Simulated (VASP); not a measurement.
# VN in VASP: relaxation of the atoms with PBE

Aim: the relaxation of the atoms of VN with PBE.

Program: VASP 6.6.1. These are calculated values, not measurements. Logs are shortened: lines on timing, memory, paths and dates and some standing lists are left out, and cuts for length are marked.

### 1 Starting point

The cell holds a slab with vacuum, 8 atoms: a = 2.912 Å, b = 2.912 Å, c = 28.178 Å, α = 90.00°, β = 90.00°, γ = 90.00°.

The cell was built by a generator and needn't be a form met in nature.

### 2 Relaxation of the atoms, PBE

Input file INCAR:

```
SYSTEM = VN
ALGO = Normal
DIPOL = 0.5 0.5 0.500
EDIFF = 1E-7
EDIFFG = -0.01
ENCUT = 520
GGA = PE
IBRION = 2
IDIPOL = 3
ISIF = 2
ISMEAR = 1
KPAR = 2
LASPH = .True.
LCHARG = .False.
LDIPOL = .True.
LREAL = .False.
LWAVE = .False.
NELM = 120
NSW = 90
PREC = Accurate
SIGMA = 0.1
```

Input file KPOINTS:

```
k-points
0
Gamma
  13 13 1
  0 0 0
```

Input file POSCAR:

```
VN
1.0
    2.9124880100      0.0000000000      0.0000000000
    0.0000000000      2.9124880100      0.0000000000
    0.0000000000      0.0000000000     28.1783200000
V N
4 4
Direct
    0.0000000000      0.0000000000      0.3903710400
    0.5000000000      0.5000000000      0.4634570100
    0.0000000000      0.0000000000      0.5365429900
    0.5000000000      0.5000000000      0.6096289600
    0.5000000000      0.5000000000      0.3903710400
    0.0000000000      0.0000000000      0.4634570100
    0.5000000000      0.5000000000      0.5365429900
    0.0000000000      0.0000000000      0.6096289600
```

Potentials or basis: VASP PAW PBE potentials, release 64 (V_sv, N).

The run is started by

```
cat potpaw_PBE.64/V_sv/POTCAR potpaw_PBE.64/N/POTCAR > POTCAR
mpirun -np 2 vasp_std > vasp.out
```

OUTCAR:

```text
SYSTEM = VN
   EDIFF = 1E-7
   EDIFFG = -0.01
   ENCUT = 520
   GGA = PE
   IBRION = 2
   ISIF = 2
   ISMEAR = 1
   LASPH = .True.
   LREAL = .False.
   NELM = 120
   NSW = 90
   PREC = Accurate

 ion  position               nearest neighbor table
   1  0.000  0.000  0.390-   6 2.06   5 2.06   5 2.06   5 2.06   5 2.06   2 2.91   2 2.91   2 2.91
                             2 2.91
   2  0.500  0.500  0.463-   5 2.06   6 2.06   6 2.06   6 2.06   6 2.06   7 2.06   1 2.91   1 2.91
                             1 2.91   1 2.91   3 2.91   3 2.91   3 2.91   3 2.91
   3  0.000  0.000  0.537-   8 2.06   7 2.06   7 2.06   7 2.06   7 2.06   6 2.06   4 2.91   4 2.91
                             4 2.91   4 2.91   2 2.91   2 2.91   2 2.91   2 2.91
   4  0.500  0.500  0.610-   7 2.06   8 2.06   8 2.06   8 2.06   8 2.06   3 2.91   3 2.91   3 2.91
                             3 2.91
   5  0.500  0.500  0.390-   2 2.06   1 2.06   1 2.06   1 2.06   1 2.06
   6  0.000  0.000  0.463-   1 2.06   2 2.06   2 2.06   2 2.06   2 2.06   3 2.06
   7  0.500  0.500  0.537-   4 2.06   3 2.06   3 2.06   3 2.06   3 2.06   2 2.06
   8  0.000  0.000  0.610-   3 2.06   4 2.06   4 2.06   4 2.06   4 2.06

  LATTYP: Found a simple tetragonal cell.
 ALAT       =     2.9124880100
 C/A-ratio  =     9.6749994861

  Lattice vectors:

 A1 = (   2.9124880100,   0.0000000000,   0.0000000000)
 A2 = (   0.0000000000,   2.9124880100,   0.0000000000)
 A3 = (   0.0000000000,   0.0000000000,  28.1783200000)

Analysis of symmetry for initial positions (statically):
=====================================================================
 Subroutine PRICEL returns:
 Original cell was already a primitive cell.

 Routine SETGRP: Setting up the symmetry group for a
 simple tetragonal supercell.

 Subroutine GETGRP returns: Found 16 space group operations
 (whereof  8 operations were pure point group operations)
 out of a pool of 16 trial point group operations.

The static configuration has the point symmetry C_4v.
 The point group associated with its full space group is D_4h.

Analysis of symmetry for dynamics (positions and initial velocities):
=====================================================================
 Subroutine PRICEL returns:
 Original cell was already a primitive cell.

 Routine SETGRP: Setting up the symmetry group for a
 simple tetragonal supercell.

 Subroutine GETGRP returns: Found 16 space group operations
 (whereof  8 operations were pure point group operations)
 out of a pool of 16 trial point group operations.

The dynamic configuration has the point symmetry C_4v.
 The point group associated with its full space group is D_4h.

 Subroutine INISYM returns: Found 16 space group operations
 (whereof  8 operations are pure point group operations),
 and found     1 'primitive' translations

----------------------------------------------------------------------------------------

                                     Primitive cell

  volume of cell :     239.0250

  direct lattice vectors                    reciprocal lattice vectors
     2.912488010  0.000000000  0.000000000     0.343349053  0.000000000  0.000000000
     0.000000000  2.912488010  0.000000000     0.000000000  0.343349053  0.000000000
     0.000000000  0.000000000 28.178320000     0.000000000  0.000000000  0.035488276

  length of vectors
     2.912488010  2.912488010 28.178320000     0.343349053  0.343349053  0.035488276

  position of ions in fractional coordinates (direct lattice)
     0.000000000  0.000000000  0.390371040
     0.500000000  0.500000000  0.463457010
     0.000000000  0.000000000  0.536542990
     0.500000000  0.500000000  0.609628960
     0.500000000  0.500000000  0.390371040
     0.000000000  0.000000000  0.463457010
     0.500000000  0.500000000  0.536542990
     0.000000000  0.000000000  0.609628960

  ion indices of the primitive-cell ions
   primitive index   ion index
                 1           1
                 2           2
                 3           3
                 4           4
                 5           5
                 6           6
                 7           7
                 8           8
[... 53 lines left out ...]
 [... further k-points ...]
   k-points           NKPTS =     28   k-points in BZ     NKDIM =     28   number of bands    NBANDS=     43
   number of dos      NEDOS =    301   number of ions     NIONS =      8
   total plane-waves  NPLWV = 120960
   dimension x,y,z NGX =    24 NGY =   24 NGZ =  210
   dimension x,y,z NGXF=    48 NGYF=   48 NGZF=  420
   ions per type =               4   4
   NGX,Y,Z   is equivalent  to a cutoff of  13.70, 13.70, 12.39 a.u.
   NGXF,Y,Z  is equivalent  to a cutoff of  27.40, 27.40, 24.78 a.u.
 SYSTEM =  VN
   PREC   = accura    normal or accurate (medium, high low for compatibility)
   ISTART =      0    job   : 0-new  1-cont  2-samecut
   ICHARG =      2    charge: 1-file 2-atom 10-const
   ISPIN  =      1    spin polarized calculation?
   LNONCOLLINEAR =      F non collinear calculations
   LSORBIT =      F    spin-orbit coupling
   LASPH  =      T    aspherical Exc in radial PAW
   ENCUT  =  520.0 eV  38.22 Ry    6.18 a.u.   5.42  5.42 52.39*2*pi/ulx,y,z
   NELM   =    120;   NELMIN=  2; NELMDL= -5     # of ELM steps
   EDIFF  = 0.1E-06   stopping-criterion for ELM
   LREAL  =      F    real-space projection
   EDIFFG = -.1E-01   stopping-criterion for IOM
   NSW    =     90    number of steps for IOM
   IBRION =      2    ionic relax: 0-MD 1-quasi-New 2-CG
   NFREE  =      1    steps in history (QN), initial steepest desc. (CG)
   ISIF   =      2    stress and relaxation
   ISYM   =      2    0-nonsym 1-usesym 2-fastsym
   POTIM  = 0.5000    time-step for ionic-motion
   TEBEG  =    0.0;   TEEND  =   0.0 temperature during run
   PSTRESS=    0.0 pullay stress
   NELECT =      72.0000    total number of electrons
   NUPDOWN=      -1.0000    fix difference up-down
   EMIN   =  10.00;   EMAX   =-10.00  energy-range for DOS
   EFERMI =   0.00;   METHOD = LEGACY
   ISMEAR =     1;   SIGMA  =   0.10  broadening in eV -4-tet -1-fermi 0-gaus
   EFERMI_NEDOS =   21; number of points for ismear=-14 and -15
   IALGO  =     38    algorithm
   IMIX   =      4    mixing-type and parameters
     AMIX     =   0.40;   BMIX     =  1.00
     AMIX_MAG =   1.60;   BMIX_MAG =  1.00
  volume/ion in A,a.u.               =      29.88       201.63
  Fermi-wavevector in a.u.,A,eV,Ry     =   1.097416  2.073815 16.385787  1.204321
  Thomas-Fermi vector in A             =   2.233775
   LORBIT       =      0    0 simple, 1 ext, 2 COOP (PROOUT), +10 PAW based schemes
   GGA     = PE    functional components
   LHFCALC =     F    Hartree Fock is set to
   AEXX    =    0.0000 exact exchange contribution
   IVDW    =     0    specifies the selected vdW correction
   LEPSILON=     F    determine dielectric tensor
   LRPA    =     F    only Hartree local field effects (RPA)
 conjugate gradient relaxation of ions
 non-spin polarized calculation
 Methfessel and Paxton  Order N= 1 SIGMA  =   0.10
  energy-cutoff  :      520.00
  volume of cell :      239.03
 maximum number of plane-waves:      6499
 NGX is ok and might be reduce to    24
   NGX = 11   NGY = 11   NGZ =105

--------------------------------------- Ionic step        1  -------------------------------------------

 number of electron      72.0000009 magnetization

 Free energy of the ion-electron system (eV)
  ---------------------------------------------------
  ext. energy  EPLUGINS =         0.00000000
  ---------------------------------------------------
  free energy    TOTEN  =       -75.85062838 eV

  energy without entropy =      -75.84326634  energy(sigma->0) =      -75.84817437

------------------------ aborting loop because EDIFF is reached ----------------------------------------

  FORCE on cell =-STRESS in cart. coord.  units (eV):
  Direction    XX          YY          ZZ          XY          YZ          ZX
  --------------------------------------------------------------------------------------
  -------------------------------------------------------------------------------------
  Total       -6.0348557     -6.0348557     -3.4465223      0.0000000      0.0000000     -0.0000000
  in kB      -40.4514492    -40.4514492    -23.1019312      0.0000000      0.0000000     -0.0000000
  external PRESSURE =     -34.6682765 kB  Pullay stress =       0.0000000 kB
[... 107 lines left out ...]
  FREE ENERGIE OF THE ION-ELECTRON SYSTEM (eV)
  ---------------------------------------------------
  free  energy   TOTEN  =       -76.4057283524 eV

  energy  without entropy=      -76.4031342491  energy(sigma->0) =      -76.40486365

[... ionic steps 4 to 9 ...]

--------------------------------------- Ionic step       10  -------------------------------------------

 number of electron      72.0000007 magnetization

------------------------ aborting loop because EDIFF is reached ----------------------------------------
[... 73 lines left out ...]
  FREE ENERGIE OF THE ION-ELECTRON SYSTEM (eV)
  ---------------------------------------------------
  free  energy   TOTEN  =       -76.5093552005 eV

  energy  without entropy=      -76.5134790654  energy(sigma->0) =      -76.51072982

 dipolmoment           0.000000      0.000000      0.000000 electrons x Angstroem

--------------------------------------- Ionic step       12  -------------------------------------------

 number of electron      72.0000009 magnetization

 dipolmoment           0.000000      0.000000     -0.000000 electrons x Angstroem

 Free energy of the ion-electron system (eV)
  ---------------------------------------------------
  ext. energy  EPLUGINS =         0.00000000
  ---------------------------------------------------
  free energy    TOTEN  =       -76.50978825 eV

  energy without entropy =      -76.51417872  energy(sigma->0) =      -76.51125174

 E-fermi :   0.7290     XC(G=0):  -4.6281

 val. band max:        0.6745358237   @ k =   0.4615   0.0769   0.0000
 cond. band min:       0.7438124064   @ k =   0.2308   0.0000   0.0000
 fundamental gap:      0.0692765827
 Fermi energy:         0.7289950722

 k-point     1 :       0.0000    0.0000    0.0000
  band No.  band energies     occupation
      1     -64.5347      2.00000
      2     -64.5195      2.00000
      3     -64.4409      2.00000
      4     -64.4283      2.00000
      5     -38.4787      2.00000
      6     -38.4174      2.00000
[... 1093 lines left out ...]
     42       2.0279     -0.00000
     43       2.1322     -0.00000

 [... further k-points ...]

------------------------ aborting loop because EDIFF is reached ----------------------------------------

 vacuum level on the upper side and lower side of the slab       (xc-potential included)        -0.070        -0.070

  FORCE on cell =-STRESS in cart. coord.  units (eV):
  Direction    XX          YY          ZZ          XY          YZ          ZX
  --------------------------------------------------------------------------------------
  -------------------------------------------------------------------------------------
  Total       -7.7835500     -7.7835500     -0.0995541      0.0000000      0.0000000      0.0000000
  in kB      -52.1728922    -52.1728922     -0.6673080      0.0000000      0.0000000      0.0000000
  external PRESSURE =     -35.0043642 kB  Pullay stress =       0.0000000 kB
[... 23 lines left out ...]
  FREE ENERGIE OF THE ION-ELECTRON SYSTEM (eV)
  ---------------------------------------------------
  free  energy   TOTEN  =       -76.5097882535 eV

  energy  without entropy=      -76.5141787243  energy(sigma->0) =      -76.51125174

 reached required accuracy - stopping structural energy minimisation

 vacuum level on the upper side and lower side of the slab         4.504         4.504
```

It took 15 min on 2 MPI ranks of Intel Xeon 6975P-C (Granite Rapids), shared host; peak memory 0.48 GiB.

What came out:

| Item | Value |
| --- | --- |
| Free energy | -76.5098 eV |
| Energy gained by relaxing | 82.4 meV/atom |
| Ionic steps | 12 |
| Largest force after relaxing | 0.008 eV/Å |
| Band gap on the k mesh | none (metal or under the smearing width) |

Forces in eV/Å, atoms in the order of the input:
```
V    0.000  0.000  0.003
V    0.000  0.000 -0.008
V    0.000  0.000  0.008
V    0.000  0.000 -0.003
N    0.000  0.000  0.002
N    0.000  0.000  0.003
N    0.000  0.000 -0.003
N    0.000  0.000 -0.002
```

The path:
```csv
step,energy change (eV),largest force (eV/Å),pressure (GPa)
1,0.0000,2.4880,-3.47
2,-0.5546,0.7571,-2.56
3,-0.5551,0.8267,-2.51
4,-0.6273,0.4304,-2.81
5,-0.6511,0.1995,-3.09
6,-0.6512,0.1915,-3.08
7,-0.6556,0.1104,-3.20
8,-0.6556,0.1165,-3.20
9,-0.6575,0.0804,-3.22
10,-0.6576,0.0806,-3.22
11,-0.6587,0.0427,-3.35
12,-0.6592,0.0077,-3.50
```

Final structure:
```yaml
crystal:
  lattice:
    - [2.91249, 0.00000, 0.00000]
    - [0.00000, 2.91249, 0.00000]
    - [0.00000, 0.00000, 28.17832]
  atoms:
    - { symbol: V, position: [0.00000, 0.00000, 0.39492] }
    - { symbol: V, position: [0.50000, 0.50000, 0.46019] }
    - { symbol: V, position: [0.00000, 0.00000, 0.53981] }
    - { symbol: V, position: [0.50000, 0.50000, 0.60508] }
    - { symbol: N, position: [0.50000, 0.50000, 0.38546] }
    - { symbol: N, position: [0.00000, 0.00000, 0.46361] }
    - { symbol: N, position: [0.50000, 0.50000, 0.53639] }
    - { symbol: N, position: [0.00000, 0.00000, 0.61454] }
```

Caveat: the run has no spin polarisation. With open d or f shells a metallic result of PBE can be an artefact of self-interaction; +U or a hybrid may open a gap.
